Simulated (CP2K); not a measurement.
Crystal: RuN.

```xyz
2
Lattice="3.4612 0.0000 0.0000 1.7306 2.9975 0.0000 1.7306 0.9992 2.8261" Properties=species:S:1:pos:R:3 pbc="T T T"
Ru    0.0000    0.0000    0.0000
N     1.7306    0.9992    0.7065
```

The cell comes from a database or a generator and needn't be the stable form of this composition.

Base run:

```yaml
Program: CP2K 2026.2
Functional: LDA
Potentials_or_basis: POTENTIAL_UZH Ru GTH-PBE-q16, N GTH-PBE-q5; TZVP-MOLOPT-PBE-GTH basis
Density_cutoff: 9184 eV
k_mesh: 9 × 9 × 9
Occupations: fermi-dirac, width 0.05 eV
Spin: no spin polarisation
```

Its results: band gap on the k mesh none (metal or under the smearing width); pressure -42.4 GPa.

**Question.** After a change of settings the same cell gave: band gap on the k mesh none (metal or under the smearing width); pressure -30.4 GPa. Which change was it?
A. functional from LDA to PW91
B. functional from LDA to PBEsol
C. functional from LDA to HLE17
D. functional from LDA to RPBE

**Answer.** D.

RPBE binds less tightly than LDA, so the same cell stands under more pressure.

Caveats: the potentials were made for another functional, which shifts forces and pressure; the pressure on the cell as given is tens of GPa; the basis of atomic orbitals isn't converged, which shifts pressures, moduli and gaps.

Run times: 7 timed runs behind this (inputs of 2 atoms) took 55 s to 3 min of wall time each (median 56 s), on one thread of Arm Neoverse V1. Launch command: `OMP_NUM_THREADS=1 cp2k.psmp -i run_charges.inp -o run_charges.out`. The hosts were shared with other jobs, which can slow a run.
